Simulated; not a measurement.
## Sn$_{4}$Ir$_{3}$: single run

The command:

```bash
dft run input.yaml --threads 1 --pin off --max-ram 2560MiB --backend cpu --events-out ev --progress --plain --runs-dir out
```

The input file (plane waves):

```yaml
crystal:
  lattice:
    - [0.0, 4.220943, 0.0]
    - [6.349089, -2.110472, 0.0]
    - [1.404326, 0.0, -5.241008]
  atoms:
    - { symbol: Sn, position: [0.1718, 0.3436, 0.1877] }
    - { symbol: Sn, position: [0.8282, 0.6564, 0.8123] }
    - { symbol: Ir, position: [0.0, 0.0, 0.0] }
    - { symbol: Sn, position: [0.4286, 0.8572, 0.3136] }
    - { symbol: Sn, position: [0.5714, 0.1428, 0.6864] }
    - { symbol: Ir, position: [0.2147, 0.4294, 0.6631] }
    - { symbol: Ir, position: [0.7853, 0.5706, 0.3369] }
  symmetry: { tolerance: 0.0003 }
kpoints:
  mp_grid: { grid: [5, 5, 4], shift: [0, 0, 0] }
magnetization:
  spin_polarized: false
scf:
  occupations: { method: fermi_dirac, width: 0.0347 }
  eigensolver: { kind: davidson }
hamiltonian:
  pseudopotentials: { kind: paw }
  xc: pbe
basis:
  ecutwfc: 420
  precision: f64
output:
  forces: true
  stress: true
  eigenvalues: true
```

Origin of the cell: a known structure type with other elements, at an estimated volume, so it need not be a known compound.

Output (shortened):

```
Pseudopotentials: kind: paw
Pseudopotential: Sn, paw, valence charge 14, recommended cutoff 420 eV (normal), Sn.paw
Pseudopotential: Ir, paw, valence charge 17, recommended cutoff 420 eV (normal), Ir.paw
Functional definition: PBE
  exchange = pbe_x(kappa = kappa, mu = beta*pi^2/3)
  correlation = pbe_c(beta = beta)
Crystal: 7 atoms, lattice volume = 140.455 Å³
Basis set: ecut = 420 eV, 2717 PW (Γ), exchange–correlation on 60×90×80 points (8 copies of the dense FFT grid, shifted against one another)
Bands: 65, of which v1, the nominal top of the filled ones, is band 54 counted from 1 (53 counted from 0)
Symmetry: 4 space group operations
Space group: C2/m (ITA 12), of the structure as read, at distance tolerance 1.6e-3 Å
k-points: 33 of 100
[… 4 lines left out …]
Initial density: superposition of atomic densities (neutral atoms: chi_scale 0, normalization atom), corrected by the library's trained network
Functional: x = pbe(κ = 0.804, μ = 0.219515), c = pbe(β = 0.066725)
SCF iter   1: F=—  HF=-59903.788424 eV  Δρ=5.30e-3  dr2=3.98e-2
SCF iter   2: F=—  HF=-59903.788285 eV  Δρ=2.98e-3  dr2=1.35e-2  defer=72
SCF iter   3: F=—  HF=-59903.787792 eV  Δρ=4.27e-4  dr2=3.67e-4  defer=20
SCF iter   4: F=—  HF=-59903.787725 eV  Δρ=1.62e-4  dr2=9.13e-5  defer=10
SCF iter   5: F=—  HF=-59903.787716 eV  Δρ=7.21e-5  dr2=1.37e-5  defer=4
SCF iter   6: F=—  HF=-59903.787717 eV  Δρ=2.78e-5  dr2=2.53e-6
SCF iter   7: F=—  HF=-59903.787717 eV  Δρ=1.14e-5  dr2=3.21e-7
SCF iter   8: F=-59903.787717 eV  HF=-59903.787717 eV  Δρ=4.12e-6  dr2=4.34e-8
the search or the solves at the SCF's close seem to have found levels that the self-consistency loop had missed (the run counts 1). By its estimate they hold under 1e-12 electrons; where the […]
SCF 1 converged in 8 iterations: F = -59903.787717 eV  dr2 = 4.34e-8
SCF converged after 8 iterations
Free energy (F): -59903.787717 eV
Harris-Foulkes:  -59903.787717 eV  (|F-HF|=2.22e-8)
Internal energy: -59903.764597 eV  (E = F + TS)
E sigma→0 (E₀):  -59903.776157 eV
Entropy (-TS):   -0.023119 eV (-3.303 meV/atom)
Fermi energy:    15.978486 eV
--- Per-component energies (eV) ---
  E_band       = -733.451999
  E_kinetic    = 2630.576069
  E_local      = -7998.173215  (includes V_loc(G=0)·N_el)
  E_nonlocal   = 94.642067
  E_hartree    = 3982.186114
  E_xc         = -2334.478493
  E_vxc        = -1286.163207  (∫ρ·V_xc dr)
  E_paw        = -44229.736382  (= ΣΔE_a)
  E_vpaw       = -2138.706666  (= ΣTr[D̂ρ^β])
  E_aug_tail   = 0.000174  (compensation charges beyond the density's cutoff)
  E_ewald      = -12048.780932
  E_smearing   = -0.023119  (= −TS)
  Σ components = -59903.787717   (vs F -59903.787717, Δ=0.00e0)
--- Forces (eV/Å), atoms counted from 1 ---
  atom   1  Sn     0.262082    -0.000000     0.175410
  atom   2  Sn    -0.262082     0.000000    -0.175410
  atom   3  Ir     0.000000    -0.000000     0.000000
  atom   4  Sn     0.474496    -0.000000    -0.151522
  atom   5  Sn    -0.474496     0.000000     0.151522
  atom   6  Ir     0.411184    -0.000000    -0.849971
  atom   7  Ir    -0.411184     0.000000     0.849971
  max |Σ_I F_I| component: 1.11e-16 eV/Å
--- Stress (GPa, compression-positive) ---
        1.827786       0.000000       1.542220
        0.000000       4.504514      -0.000000
        1.542220      -0.000000       6.326603
  P = ⅓ Tr σ = 4.2196 GPa (42.196 kbar)
```

Caveats: no moments, though an odd count or open d shells may carry them; no spin-orbit coupling, though heavy elements are present; the k mesh is coarse if the cell is a metal.

It ran for 32 s of wall time on 1 CPU thread(s) of a shared host, from the program's own first density.
